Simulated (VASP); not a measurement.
# Nb2Si in VASP: further runs, part 2 of 2

VASP 6.6.1.

**5. Single point, PBE (species swapped into a sheet of the M2X type)**

The input, INCAR:

```
SYSTEM = Nb2Si
PREC     = Accurate       ! precision mode
ENCUT    = 520            ! plane-wave cutoff, eV
EDIFF    = 1E-6           ! SCF threshold, eV
ISMEAR   = 0              ! smearing method
SIGMA    = 0.1            ! smearing width, eV
LREAL    = .FALSE.        ! projectors in reciprocal space
LASPH    = .TRUE.         ! aspherical terms in the spheres
NELM     = 100            ! most SCF steps
ALGO     = Normal         ! electronic algorithm
ISIF     = 2              ! what is computed and relaxed
LWAVE    = .FALSE.        ! write WAVECAR
LCHARG   = .FALSE.        ! write CHGCAR
LDIPOL   = .TRUE.       
IDIPOL   = 3            
DIPOL    = 0.5 0.5 0.500
GGA      = PE             ! functional
NBANDS   = 22             ! bands
```

The input, KPOINTS:

```
Automatic mesh
0
G
  6 6 1
  0 0 0
```

The input, POSCAR:

```
Nb2Si
1.0
    3.5423728800      0.0000000000      0.0000000000
   -1.7711864400      3.0677849000      0.0000000000
    0.0000000000      0.0000000000     17.0000000000
Nb Si
2 1
Direct
    0.3333333300      0.6666666700      0.4211739800
    0.6666666700      0.3333333300      0.5788260200
    0.0000000000      0.0000000000      0.5000000000
```

Potentials or basis: VASP PAW PBE potentials, release 64 (Nb_sv, Si).

Command:

```console
> cat potpaw_PBE.64/Nb_sv/POTCAR potpaw_PBE.64/Si/POTCAR > POTCAR
> mpirun -np 1 vasp_std > vasp.out
```

OUTCAR:

```text
SYSTEM = Nb2Si
   PREC = Accurate
   ENCUT = 520
   EDIFF = 1E-6
   ISMEAR = 0
   LREAL = .FALSE.
   LASPH = .TRUE.
   NELM = 100
   ISIF = 2
   GGA = PE

 ion  position               nearest neighbor table
   1  0.333  0.667  0.421-   3 2.45   3 2.45   3 2.45
   2  0.667  0.333  0.579-   3 2.45   3 2.45   3 2.45
   3  0.000  0.000  0.500-   1 2.45   2 2.45   1 2.45   2 2.45   2 2.45   1 2.45

  LATTYP: Found a hexagonal cell.
 ALAT       =     3.5423728800
 C/A-ratio  =     4.7990430640

  Lattice vectors:

 A1 = (   3.5423728800,   0.0000000000,   0.0000000000)
 A2 = (  -1.7711864400,   3.0677849000,   0.0000000000)
 A3 = (   0.0000000000,   0.0000000000,  17.0000000000)

Analysis of symmetry for initial positions (statically):
=====================================================================
 Subroutine PRICEL returns:
 Original cell was already a primitive cell.

 Routine SETGRP: Setting up the symmetry group for a
 hexagonal supercell.

 Subroutine GETGRP returns: Found 12 space group operations
 (whereof 12 operations were pure point group operations)
[... 153 lines left out ...]

 val. band max:        0.1257152917   @ k =   0.1667   0.1667   0.0000
 cond. band min:       0.2596454469   @ k =   0.1667  -0.0000   0.0000
 fundamental gap:      0.1339301552
 Fermi energy:         0.2468708612

 k-point     1 :       0.0000    0.0000    0.0000
  band No.  band energies     occupation
      1     -54.7194      2.00000
      2     -54.6956      2.00000
      3     -31.0598      2.00000
      4     -30.8476      2.00000
      5     -30.6440      2.00000
      6     -30.6440      2.00000
[... 164 lines left out ...]
     21       4.4941      0.00000
     22       4.8975      0.00000

------------------------ aborting loop because EDIFF is reached ----------------------------------------

 vacuum level on the upper side and lower side of the slab       (xc-potential included)        -0.200        -0.200

  FORCE on cell =-STRESS in cart. coord.  units (eV):
  Direction    XX          YY          ZZ          XY          YZ          ZX
  --------------------------------------------------------------------------------------
  -------------------------------------------------------------------------------------
  Total       -1.4565647     -1.4565647     -0.2262514      0.0000000      0.0000000     -0.0000000
  in kB      -12.6320046    -12.6320046     -1.9621569      0.0000000      0.0000000     -0.0000000
  external PRESSURE =      -9.0753887 kB  Pullay stress =       0.0000000 kB

 VOLUME and BASIS-vectors are now :
 -----------------------------------------------------------------------------
  energy-cutoff  :      520.00
  volume of cell :      184.74
      direct lattice vectors                 reciprocal lattice vectors
     3.542372880  0.000000000  0.000000000     0.282296651  0.162984048  0.000000000
    -1.771186440  3.067784900  0.000000000     0.000000000  0.325968095  0.000000000
     0.000000000  0.000000000 17.000000000     0.000000000  0.000000000  0.058823529

 POSITION                                       TOTAL-FORCE (eV/Angst)
 -----------------------------------------------------------------------------------
     -0.00000      2.04519      7.15996         0.000000     -0.000000      0.075328
      1.77119      1.02259      9.84004        -0.000000      0.000000     -0.075328
      0.00000      0.00000      8.50000         0.000000      0.000000      0.000000
 -----------------------------------------------------------------------------------
    total drift:                               -0.000000      0.000000     -0.000000

  FREE ENERGIE OF THE ION-ELECTRON SYSTEM (eV)
  ---------------------------------------------------
  free  energy   TOTEN  =       -22.9248464228 eV

  energy  without entropy=      -22.9010611617  energy(sigma->0) =      -22.91295379

 vacuum level on the upper side and lower side of the slab         3.925         3.925
```

OSZICAR:

```text
N       E                     dE             d eps       ncg     rms          rms(c)
DAV:   1     0.240830600888E+03    0.24083E+03   -0.15343E+04   380   0.113E+03
DAV:   2    -0.349506756643E+01   -0.24433E+03   -0.23608E+03   422   0.393E+02
DAV:   3    -0.251599249256E+02   -0.21665E+02   -0.20851E+02   522   0.813E+01
[... 13 lines left out ...]
DAV:  17    -0.229247815043E+02   -0.66327E-04   -0.37726E-06   366   0.104E-02    0.348E-03
DAV:  18    -0.229248381604E+02   -0.56656E-04   -0.46006E-06   332   0.782E-03    0.742E-04
DAV:  19    -0.229248436215E+02   -0.54611E-05   -0.21722E-07   278   0.342E-03    0.457E-04
DAV:  20    -0.229248456603E+02   -0.20388E-05   -0.13872E-07   258   0.151E-03    0.217E-04
DAV:  21    -0.229248464228E+02   -0.76251E-06   -0.93341E-08   238   0.161E-03
   1 F= -.22924846E+02 E0= -.22912954E+02  d E =-.237853E-01
```

It took 41 s on 1 thread of Intel Xeon Platinum 8559C (Emerald Rapids), shared host; peak memory 0.29 GiB.

Results:

```
Free energy            : -22.9248 eV
Largest force          : 0.075 eV/Å
Band gap on the k mesh : none (metal or under the smearing width)
```

Forces in eV/Å, atoms in the order of the input:
```
Nb   0.000  0.000  0.075
Nb   0.000  0.000 -0.075
Si   0.000  0.000  0.000
```

**6. Single point, PBE (species swapped into a sheet of the M2X type)**

The input, INCAR:

```
ALGO     = Fast           # electronic algorithm
DIPOL    = 0.5 0.5 0.500
EDIFF    = 1E-6           # SCF threshold, eV
ENCUT    = 520            # plane-wave cutoff, eV
GGA      = PE             # functional
IDIPOL   = 3            
ISIF     = 2              # what is computed and relaxed
ISMEAR   = 0              # smearing method
LASPH    = True           # aspherical terms in the spheres
LCHARG   = False          # write CHGCAR
LDIPOL   = True         
LREAL    = False          # projectors in reciprocal space
LWAVE    = False          # write WAVECAR
NBANDS   = 22             # bands
NELM     = 80             # most SCF steps
PREC     = Accurate       # precision mode
SIGMA    = 0.1            # smearing width, eV
```

The input, KPOINTS:

```
k-points
0
Gamma
  6 6 1
```

POSCAR is that of step 5.

Potentials or basis: VASP PAW PBE potentials, release 64 (Nb_sv, Si).

Command:

```console
> cat potpaw_PBE.64/Nb_sv/POTCAR potpaw_PBE.64/Si/POTCAR > POTCAR
> mpirun -np 1 vasp_std > vasp.out
```

Run time: 60 s. Hardware: 1 thread of Intel Xeon Platinum 8559C (Emerald Rapids), shared host; peak memory 0.3 GiB.

Results (log left out):

* Free energy: -22.9248 eV
* Largest force: 0.081 eV/Å
* Band gap on the k mesh: none (metal or under the smearing width)

Forces on the atoms (eV/Å):
```
Nb   0.000  0.000  0.081
Nb   0.000  0.000 -0.081
Si   0.000  0.000  0.000
```

Levels at points of the mesh, in eV from the Fermi level:
```tsv
k point	band 11	band 12	band 13	band 14	band 15	band 16	band 17	band 18	band 19	band 20
(0.00, 0.00, 0.00)	-2.00	-2.00	-0.78	-0.35	-0.35	-0.12	0.02	0.36	0.36	1.79
(0.50, 0.00, 0.00)	-2.42	-2.24	-2.09	0.20	0.22	1.24	1.62	1.70	2.10	2.53
```
